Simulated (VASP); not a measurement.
# Cu (a cell with a defect) in VASP: settings compared

One crystal, Cu (a cell with a defect), is run at these levels: LDA, PBEsol; tasks: relaxation of the atoms.

Program: VASP 6.6.1. These are calculated values, not measurements. Logs are shortened: lines on timing, memory, paths and dates and some standing lists are left out, and cuts for length are marked.

## Step 1: The structure

The cell holds a defect, 31 atoms: a = 7.044 Å, b = 7.044 Å, c = 7.044 Å, α = 90.00°, β = 90.00°, γ = 90.00°.

The cell was built by a generator and needn't be a form met in nature.

## Step 2: Relaxation of the atoms, LDA

INCAR reads:

```
SYSTEM = Cu
PREC = Accurate
ENCUT = 320
EDIFF = 1E-7
ISMEAR = -1
SIGMA = 0.05
LREAL = .FALSE.
LASPH = .TRUE.
NELM = 60
ALGO = Normal
ISIF = 2
LWAVE = .FALSE.
LCHARG = .FALSE.
GGA = CA
IBRION = 2
NSW = 40
EDIFFG = -0.01
```

KPOINTS reads:

```
regular mesh
0
G
  5 5 5
  0 0 0
```

POSCAR reads:

```
Cu
1.0
    7.0440000000      0.0000000000      0.0000000000
    0.0000000000      7.0440000000      0.0000000000
    0.0000000000      0.0000000000      7.0440000000
Cu
31
Direct
    0.0000000000      0.0000000000      0.5000000000
    0.0000000000      0.5000000000      0.0000000000
    0.0000000000      0.5000000000      0.5000000000
    0.5000000000      0.0000000000      0.0000000000
    0.5000000000      0.0000000000      0.5000000000
    0.5000000000      0.5000000000      0.0000000000
    0.5000000000      0.5000000000      0.5000000000
    0.0000000000      0.2500000000      0.2500000000
    0.0000000000      0.2500000000      0.7500000000
    0.0000000000      0.7500000000      0.2500000000
    0.0000000000      0.7500000000      0.7500000000
    0.5000000000      0.2500000000      0.2500000000
    0.5000000000      0.2500000000      0.7500000000
    0.5000000000      0.7500000000      0.2500000000
    0.5000000000      0.7500000000      0.7500000000
    0.2500000000      0.0000000000      0.2500000000
    0.2500000000      0.0000000000      0.7500000000
    0.2500000000      0.5000000000      0.2500000000
    0.2500000000      0.5000000000      0.7500000000
    0.7500000000      0.0000000000      0.2500000000
    0.7500000000      0.0000000000      0.7500000000
    0.7500000000      0.5000000000      0.2500000000
    0.7500000000      0.5000000000      0.7500000000
    0.2500000000      0.2500000000      0.0000000000
    0.2500000000      0.2500000000      0.5000000000
    0.2500000000      0.7500000000      0.0000000000
    0.2500000000      0.7500000000      0.5000000000
    0.7500000000      0.2500000000      0.0000000000
    0.7500000000      0.2500000000      0.5000000000
    0.7500000000      0.7500000000      0.0000000000
    0.7500000000      0.7500000000      0.5000000000
```

Potentials or basis: VASP PAW LDA potentials, release 64 (Cu).

The run is started by

```
cat potpaw_LDA.64/Cu/POTCAR > POTCAR
mpirun -np 1 vasp_std > vasp.out
```

OUTCAR:

```text
SYSTEM = Cu
   PREC = Accurate
   ENCUT = 320
   EDIFF = 1E-7
   ISMEAR = -1
   LREAL = .FALSE.
   LASPH = .TRUE.
   NELM = 60
   ISIF = 2
   GGA = CA
   IBRION = 2
   NSW = 40
   EDIFFG = -0.01

 ion  position               nearest neighbor table
   1  0.000  0.000  0.500-   8 2.49   9 2.49  10 2.49  11 2.49  16 2.49  17 2.49  20 2.49  21 2.49
                            25 2.49  27 2.49  29 2.49  31 2.49
   2  0.000  0.500  0.000-   8 2.49   9 2.49  10 2.49  11 2.49  18 2.49  19 2.49  22 2.49  23 2.49
                            24 2.49  26 2.49  28 2.49  30 2.49
   3  0.000  0.500  0.500-   8 2.49   9 2.49  10 2.49  11 2.49  18 2.49  19 2.49  22 2.49  23 2.49
                            25 2.49  27 2.49  29 2.49  31 2.49
   4  0.500  0.000  0.000-  12 2.49  13 2.49  14 2.49  15 2.49  16 2.49  17 2.49  20 2.49  21 2.49
                            24 2.49  26 2.49  28 2.49  30 2.49
   5  0.500  0.000  0.500-  12 2.49  13 2.49  14 2.49  15 2.49  16 2.49  17 2.49  20 2.49  21 2.49
                            25 2.49  27 2.49  29 2.49  31 2.49
   6  0.500  0.500  0.000-  12 2.49  13 2.49  14 2.49  15 2.49  18 2.49  19 2.49  22 2.49  23 2.49
                            24 2.49  26 2.49  28 2.49  30 2.49
   7  0.500  0.500  0.500-  12 2.49  13 2.49  14 2.49  15 2.49  18 2.49  19 2.49  22 2.49  23 2.49
                            25 2.49  27 2.49  29 2.49  31 2.49
   8  0.000  0.250  0.250-   1 2.49   2 2.49   3 2.49  16 2.49  18 2.49  20 2.49  22 2.49  24 2.49
                            25 2.49  28 2.49  29 2.49
   9  0.000  0.250  0.750-   1 2.49   2 2.49   3 2.49  17 2.49  19 2.49  21 2.49  23 2.49  24 2.49
[... 31 lines left out ...]
  25  0.250  0.250  0.500-   1 2.49   3 2.49   5 2.49   7 2.49   8 2.49   9 2.49  12 2.49  13 2.49
                            16 2.49  17 2.49  18 2.49  19 2.49
  26  0.250  0.750  0.000-   2 2.49   4 2.49   6 2.49  10 2.49  11 2.49  14 2.49  15 2.49  16 2.49
                            17 2.49  18 2.49  19 2.49
  27  0.250  0.750  0.500-   1 2.49   3 2.49   5 2.49   7 2.49  10 2.49  11 2.49  14 2.49  15 2.49
                            16 2.49  17 2.49  18 2.49  19 2.49
  28  0.750  0.250  0.000-   2 2.49   4 2.49   6 2.49   8 2.49   9 2.49  12 2.49  13 2.49  20 2.49
                            21 2.49  22 2.49  23 2.49
  29  0.750  0.250  0.500-   1 2.49   3 2.49   5 2.49   7 2.49   8 2.49   9 2.49  12 2.49  13 2.49
                            20 2.49  21 2.49  22 2.49  23 2.49
  30  0.750  0.750  0.000-   2 2.49   4 2.49   6 2.49  10 2.49  11 2.49  14 2.49  15 2.49  20 2.49
                            21 2.49  22 2.49  23 2.49
  31  0.750  0.750  0.500-   1 2.49   3 2.49   5 2.49   7 2.49  10 2.49  11 2.49  14 2.49  15 2.49
                            20 2.49  21 2.49  22 2.49  23 2.49

  LATTYP: Found a simple cubic cell.
 ALAT       =     7.0440000000

  Lattice vectors:

 A1 = (   7.0440000000,   0.0000000000,   0.0000000000)
 A2 = (   0.0000000000,   7.0440000000,   0.0000000000)
 A3 = (   0.0000000000,   0.0000000000,   7.0440000000)

Analysis of symmetry for initial positions (statically):
=====================================================================
 Subroutine PRICEL returns:
 Original cell was already a primitive cell.

 Routine SETGRP: Setting up the symmetry group for a
 simple cubic supercell.

 Subroutine GETGRP returns: Found 48 space group operations
 (whereof 48 operations were pure point group operations)
 out of a pool of 48 trial point group operations.

The static configuration has the point symmetry O_h .

Analysis of symmetry for dynamics (positions and initial velocities):
=====================================================================
 Subroutine PRICEL returns:
 Original cell was already a primitive cell.

 Routine SETGRP: Setting up the symmetry group for a
 simple cubic supercell.

 Subroutine GETGRP returns: Found 48 space group operations
 (whereof 48 operations were pure point group operations)
 out of a pool of 48 trial point group operations.

The dynamic configuration has the point symmetry O_h .

 Subroutine INISYM returns: Found 48 space group operations
 (whereof 48 operations are pure point group operations),
 and found     1 'primitive' translations

----------------------------------------------------------------------------------------

                                     Primitive cell

  volume of cell :     349.5087

  direct lattice vectors                    reciprocal lattice vectors
     7.044000000  0.000000000  0.000000000     0.141964793  0.000000000  0.000000000
     0.000000000  7.044000000  0.000000000     0.000000000  0.141964793  0.000000000
     0.000000000  0.000000000  7.044000000     0.000000000  0.000000000  0.141964793

  length of vectors
     7.044000000  7.044000000  7.044000000     0.141964793  0.141964793  0.141964793

[... 86 lines left out ...]
     0.000000000  0.000000000  0.000000000

 Subroutine IBZKPT returns following result:
 ===========================================

 Found     10 irreducible k-points:

 Following reciprocal coordinates:
            Coordinates               Weight
  0.000000  0.000000  0.000000      1.000000
  0.200000  0.000000  0.000000      6.000000
  0.400000  0.000000  0.000000      6.000000
  0.200000  0.200000  0.000000     12.000000
  0.400000  0.200000  0.000000     24.000000
  0.400000  0.400000  0.000000     12.000000
  0.200000  0.200000  0.200000      8.000000
  0.400000  0.200000  0.200000     24.000000
  0.400000  0.400000  0.200000     24.000000
  0.400000  0.400000  0.400000      8.000000
   k-points           NKPTS =     10   k-points in BZ     NKDIM =     10   number of bands    NBANDS=    204
   number of dos      NEDOS =    301   number of ions     NIONS =     31
   total plane-waves  NPLWV =  74088
   dimension x,y,z NGX =    42 NGY =   42 NGZ =   42
   dimension x,y,z NGXF=    84 NGYF=   84 NGZF=   84
   ions per type =              31
   NGX,Y,Z   is equivalent  to a cutoff of   9.91,  9.91,  9.91 a.u.
   NGXF,Y,Z  is equivalent  to a cutoff of  19.82, 19.82, 19.82 a.u.
 SYSTEM =  Cu
   PREC   = accura    normal or accurate (medium, high low for compatibility)
   ISTART =      0    job   : 0-new  1-cont  2-samecut
   ICHARG =      2    charge: 1-file 2-atom 10-const
   ISPIN  =      1    spin polarized calculation?
   LNONCOLLINEAR =      F non collinear calculations
   LSORBIT =      F    spin-orbit coupling
   LASPH  =      T    aspherical Exc in radial PAW
   ENCUT  =  320.0 eV  23.52 Ry    4.85 a.u.  10.27 10.27 10.27*2*pi/ulx,y,z
   NELM   =     60;   NELMIN=  2; NELMDL= -5     # of ELM steps
   EDIFF  = 0.1E-06   stopping-criterion for ELM
   LREAL  =      F    real-space projection
   EDIFFG = -.1E-01   stopping-criterion for IOM
   NSW    =     40    number of steps for IOM
   IBRION =      2    ionic relax: 0-MD 1-quasi-New 2-CG
   NFREE  =      1    steps in history (QN), initial steepest desc. (CG)
   ISIF   =      2    stress and relaxation
   ISYM   =      2    0-nonsym 1-usesym 2-fastsym
   POTIM  = 0.5000    time-step for ionic-motion
   TEBEG  =    0.0;   TEEND  =   0.0 temperature during run
   PSTRESS=    0.0 pullay stress
   NELECT =     341.0000    total number of electrons
   NUPDOWN=      -1.0000    fix difference up-down
   EMIN   =  10.00;   EMAX   =-10.00  energy-range for DOS
   EFERMI =   0.00;   METHOD = LEGACY
   ISMEAR =    -1;   SIGMA  =   0.05  broadening in eV -4-tet -1-fermi 0-gaus
   EFERMI_NEDOS =   21; number of points for ismear=-14 and -15
   IALGO  =     38    algorithm
   IMIX   =      4    mixing-type and parameters
     AMIX     =   0.40;   BMIX     =  1.00
     AMIX_MAG =   1.60;   BMIX_MAG =  1.00
  volume/ion in A,a.u.               =      11.27        76.08
  Fermi-wavevector in a.u.,A,eV,Ry     =   1.623704  3.068356 35.870613  2.636416
  Thomas-Fermi vector in A             =   2.717111
   LORBIT       =      0    0 simple, 1 ext, 2 COOP (PROOUT), +10 PAW based schemes
   GGA     = CA    functional components
   LHFCALC =     F    Hartree Fock is set to
   AEXX    =    0.0000 exact exchange contribution
   IVDW    =     0    specifies the selected vdW correction
   LEPSILON=     F    determine dielectric tensor
   LRPA    =     F    only Hartree local field effects (RPA)
 conjugate gradient relaxation of ions
 non-spin polarized calculation
  energy-cutoff  :      320.00
  volume of cell :      349.51
 maximum number of plane-waves:      4567
 NGX is ok and might be reduce to    42
   NGX = 21   NGY = 21   NGZ = 21

--------------------------------------- Ionic step        1  -------------------------------------------

 number of electron     341.0002501 magnetization

 Free energy of the ion-electron system (eV)
  ---------------------------------------------------
  ext. energy  EPLUGINS =         0.00000000
  ---------------------------------------------------
  free energy    TOTEN  =      -144.86854450 eV

  energy without entropy =     -144.78694989  energy(sigma->0) =     -144.82774720

------------------------ aborting loop because EDIFF is reached ----------------------------------------

  FORCE on cell =-STRESS in cart. coord.  units (eV):
  Direction    XX          YY          ZZ          XY          YZ          ZX
  --------------------------------------------------------------------------------------
  -------------------------------------------------------------------------------------
  Total       -4.2197557     -4.2197557     -4.2197557      0.0000000      0.0000000     -0.0000000
  in kB      -19.3437134    -19.3437134    -19.3437134      0.0000000      0.0000000     -0.0000000
  external PRESSURE =     -19.3437134 kB  Pullay stress =       0.0000000 kB
[... 247 lines left out ...]
--------------------------------------- Ionic step        5  -------------------------------------------

 number of electron     341.0001903 magnetization

 Free energy of the ion-electron system (eV)
  ---------------------------------------------------
  ext. energy  EPLUGINS =         0.00000000
  ---------------------------------------------------
  free energy    TOTEN  =      -144.90872282 eV

  energy without entropy =     -144.82385131  energy(sigma->0) =     -144.86628706

 E-fermi :   7.8987     XC(G=0): -13.3457

 val. band max:        7.8871747540   @ k =   0.2000   0.2000   0.0000
 cond. band min:       7.9332004868   @ k =   0.2000   0.2000   0.2000
 fundamental gap:      0.0460257328
 Fermi energy:         7.8986669974

 k-point     1 :       0.0000    0.0000    0.0000
  band No.  band energies     occupation
      1      -1.8389      2.00000
      2       0.9610      2.00000
      3       0.9610      2.00000
      4       0.9963      2.00000
      5       0.9963      2.00000
      6       0.9963      2.00000
[... 1839 lines left out ...]
    181       9.8670      0.00000
    182      10.0274      0.00000
 [bands above 182 left out]

------------------------ aborting loop because EDIFF is reached ----------------------------------------

  FORCE on cell =-STRESS in cart. coord.  units (eV):
  Direction    XX          YY          ZZ          XY          YZ          ZX
  --------------------------------------------------------------------------------------
  -------------------------------------------------------------------------------------
  Total       -4.8647346     -4.8647346     -4.8647346      0.0000000      0.0000000      0.0000000
  in kB      -22.3003505    -22.3003505    -22.3003505      0.0000000      0.0000000      0.0000000
  external PRESSURE =     -22.3003505 kB  Pullay stress =       0.0000000 kB
[... 46 lines left out ...]
  FREE ENERGIE OF THE ION-ELECTRON SYSTEM (eV)
  ---------------------------------------------------
  free  energy   TOTEN  =      -144.9087228238 eV

  energy  without entropy=     -144.8238513059  energy(sigma->0) =     -144.86628706

 reached required accuracy - stopping structural energy minimisation
```

Run time: 21 min. Hardware: 1 thread of Intel Xeon 6975P-C (Granite Rapids), shared host; peak memory 0.36 GiB.

Results:

```yaml
Free_energy: -144.9087 eV
Energy_gained_by_relaxing: 1.3 meV/atom
Ionic_steps: 5
Largest_force_after_relaxing: 0.010 eV/Å
Band_gap_on_the_k_mesh: none (metal or under the smearing width)
```

Forces on the atoms (eV/Å):
```
Cu   0.000  0.000  0.000
Cu   0.000  0.000  0.000
Cu   0.000  0.000  0.000
Cu   0.000  0.000  0.000
Cu   0.000  0.000  0.000
Cu   0.000  0.000  0.000
Cu   0.000  0.000  0.000
Cu   0.000  0.000  0.000
Cu   0.000  0.000  0.000
Cu   0.000  0.000  0.000
Cu   0.000  0.000  0.000
Cu   0.000 -0.007 -0.007
Cu   0.000 -0.007  0.007
Cu   0.000  0.007 -0.007
Cu   0.000  0.007  0.007
Cu   0.000  0.000  0.000
Cu   0.000  0.000  0.000
Cu  -0.007  0.000 -0.007
Cu  -0.007  0.000  0.007
Cu   0.000  0.000  0.000
Cu   0.000  0.000  0.000
Cu   0.007  0.000 -0.007
Cu   0.007  0.000  0.007
Cu   0.000  0.000  0.000
Cu  -0.007 -0.007  0.000
Cu   0.000  0.000  0.000
Cu  -0.007  0.007  0.000
Cu   0.000  0.000  0.000
Cu   0.007 -0.007  0.000
Cu   0.000  0.000  0.000
Cu   0.007  0.007  0.000
```

Step by step:
```tsv
step	energy change (eV)	largest force (eV/Å)	pressure (GPa)
1	0.0000	0.2233	-1.93
2	-0.0241	0.1380	-2.06
3	-0.0395	0.0366	-2.23
4	-0.0395	0.0365	-2.23
5	-0.0402	0.0100	-2.23
```

Final structure:
```
Cu
1.0
     7.04400    0.00000    0.00000
     0.00000    7.04400    0.00000
     0.00000    0.00000    7.04400
Cu
31
Direct
  0.00000 0.00000 0.50000
  0.00000 0.50000 0.00000
  0.00000 0.50000 0.50000
  0.50000 0.00000 0.00000
  0.50000 0.00000 0.50000
  0.50000 0.50000 0.00000
  0.50000 0.50000 0.50000
  0.00000 0.24715 0.24715
  0.00000 0.24715 0.75285
  0.00000 0.75285 0.24715
  0.00000 0.75285 0.75285
  0.50000 0.24930 0.24930
  0.50000 0.24930 0.75070
  0.50000 0.75070 0.24930
  0.50000 0.75070 0.75070
  0.24715 0.00000 0.24715
  0.24715 0.00000 0.75285
  0.24930 0.50000 0.24930
  0.24930 0.50000 0.75070
  0.75285 0.00000 0.24715
  0.75285 0.00000 0.75285
  0.75070 0.50000 0.24930
  0.75070 0.50000 0.75070
  0.24715 0.24715 0.00000
  0.24930 0.24930 0.50000
  0.24715 0.75285 0.00000
  0.24930 0.75070 0.50000
  0.75285 0.24715 0.00000
  0.75070 0.24930 0.50000
  0.75285 0.75285 0.00000
  0.75070 0.75070 0.50000
```

Caveat: the cutoff is under 1.25 times the usual one of these potentials, so pressure, stress and relaxed cells hold a basis-set (Pulay) error.

## Step 3: Relaxation of the atoms, PBEsol

This run uses another cell than the first one, of 11.68 Å³/atom, 1.036 times its volume.

INCAR reads:

```
PREC     = Accurate       # precision mode
ENCUT    = 320            # plane-wave cutoff, eV
EDIFF    = 1E-6           # SCF threshold, eV
ISMEAR   = -1             # smearing method
SIGMA    = 0.05           # smearing width, eV
LREAL    = F              # projectors in reciprocal space
LASPH    = T              # aspherical terms in the spheres
NELM     = 80             # most SCF steps
ALGO     = Normal         # electronic algorithm
ISIF     = 2              # what is computed and relaxed
LWAVE    = F              # write WAVECAR
LCHARG   = F              # write CHGCAR
GGA      = PS             # functional
IBRION   = 2              # ionic algorithm
NSW      = 60             # ionic steps
EDIFFG   = -0.02          # ionic threshold
```

KPOINTS reads:

```
regular mesh
0
Gamma
  5 5 5
```

POSCAR: that of step 2 with these lines changed.

```diff
@@ -2,5 +2,5 @@
 1.0
-    7.0440000000      0.0000000000      0.0000000000
-    0.0000000000      7.0440000000      0.0000000000
-    0.0000000000      0.0000000000      7.0440000000
+    7.1280000000      0.0000000000      0.0000000000
+    0.0000000000      7.1280000000      0.0000000000
+    0.0000000000      0.0000000000      7.1280000000
 Cu
```

Potentials or basis: VASP PAW PBE potentials, release 64 (Cu).

The run is started by

```
cat potpaw_PBE.64/Cu/POTCAR > POTCAR
mpirun -np 1 vasp_std > vasp.out
```

Wall time 36 min (1 thread of Intel Xeon Platinum 8488C (Sapphire Rapids), shared host); peak memory 0.42 GiB.

The run converged. Its results:

| Item | Value |
| --- | --- |
| Free energy | -132.4869 eV |
| Energy gained by relaxing | 1.2 meV/atom |
| Ionic steps | 5 |
| Largest force after relaxing | 0.011 eV/Å |
| Band gap on the k mesh | none (metal or under the smearing width) |

Forces in eV/Å, atoms in the order of the input:
```
Cu   0.000  0.000  0.000
Cu   0.000  0.000  0.000
Cu   0.000  0.000  0.000
Cu   0.000  0.000  0.000
Cu   0.000  0.000  0.000
Cu   0.000  0.000  0.000
Cu   0.000  0.000  0.000
Cu   0.000  0.000  0.000
Cu   0.000  0.000  0.000
Cu   0.000  0.000  0.000
Cu   0.000  0.000  0.000
Cu   0.000 -0.008 -0.008
Cu   0.000 -0.008  0.008
Cu   0.000  0.008 -0.008
Cu   0.000  0.008  0.008
Cu   0.000  0.000  0.000
Cu   0.000  0.000  0.000
Cu  -0.008  0.000 -0.008
Cu  -0.008  0.000  0.008
Cu   0.000  0.000  0.000
Cu   0.000  0.000  0.000
Cu   0.008  0.000 -0.008
Cu   0.008  0.000  0.008
Cu   0.000  0.000  0.000
Cu  -0.008 -0.008  0.000
Cu   0.000  0.000  0.000
Cu  -0.008  0.008  0.000
Cu   0.000  0.000  0.000
Cu   0.008 -0.008  0.000
Cu   0.000  0.000  0.000
Cu   0.008  0.008  0.000
```

The path:
| step | energy change (eV) | largest force (eV/Å) | pressure (GPa) |
| --- | --- | --- | --- |
| 1 | 0.0000 | 0.2060 | -1.26 |
| 2 | -0.0209 | 0.1330 | -1.40 |
| 3 | -0.0363 | 0.0351 | -1.48 |
| 4 | -0.0363 | 0.0353 | -1.59 |
| 5 | -0.0370 | 0.0110 | -1.57 |

Final structure:
```cif
data_structure
_symmetry_space_group_name_H-M 'P 1'
_symmetry_Int_Tables_number 1
_cell_length_a 7.1280
_cell_length_b 7.1280
_cell_length_c 7.1280
_cell_angle_alpha 90.000
_cell_angle_beta 90.000
_cell_angle_gamma 90.000
_cell_volume 362.16
loop_
_atom_site_label
_atom_site_type_symbol
_atom_site_fract_x
_atom_site_fract_y
_atom_site_fract_z
_atom_site_occupancy
Cu1 Cu 0.00000 0.00000 0.50000 1
Cu2 Cu 0.00000 0.50000 0.00000 1
Cu3 Cu 0.00000 0.50000 0.50000 1
Cu4 Cu 0.50000 0.00000 0.00000 1
Cu5 Cu 0.50000 0.00000 0.50000 1
Cu6 Cu 0.50000 0.50000 0.00000 1
Cu7 Cu 0.50000 0.50000 0.50000 1
Cu8 Cu 0.00000 0.24720 0.24720 1
Cu9 Cu 0.00000 0.24720 0.75280 1
Cu10 Cu 0.00000 0.75280 0.24720 1
Cu11 Cu 0.00000 0.75280 0.75280 1
Cu12 Cu 0.50000 0.24931 0.24931 1
Cu13 Cu 0.50000 0.24931 0.75069 1
Cu14 Cu 0.50000 0.75069 0.24931 1
Cu15 Cu 0.50000 0.75069 0.75069 1
Cu16 Cu 0.24720 0.00000 0.24720 1
Cu17 Cu 0.24720 0.00000 0.75280 1
Cu18 Cu 0.24931 0.50000 0.24931 1
Cu19 Cu 0.24931 0.50000 0.75069 1
Cu20 Cu 0.75280 0.00000 0.24720 1
Cu21 Cu 0.75280 0.00000 0.75280 1
Cu22 Cu 0.75069 0.50000 0.24931 1
Cu23 Cu 0.75069 0.50000 0.75069 1
Cu24 Cu 0.24720 0.24720 0.00000 1
Cu25 Cu 0.24931 0.24931 0.50000 1
Cu26 Cu 0.24720 0.75280 0.00000 1
Cu27 Cu 0.24931 0.75069 0.50000 1
Cu28 Cu 0.75280 0.24720 0.00000 1
Cu29 Cu 0.75069 0.24931 0.50000 1
Cu30 Cu 0.75280 0.75280 0.00000 1
Cu31 Cu 0.75069 0.75069 0.50000 1
```

Levels at points of the mesh, in eV from the Fermi level:
```tsv
k point	band 169	band 170	band 171	band 172	band 173	band 174
(0.00, 0.00, 0.00)	-0.32	-0.29	-0.29	-0.20	-0.20	-0.20
```

Caveat: the cutoff is under 1.25 times the usual one of these potentials, so pressure, stress and relaxed cells hold a basis-set (Pulay) error; the PAW data sets were made with another functional, which shifts forces and pressure a little.
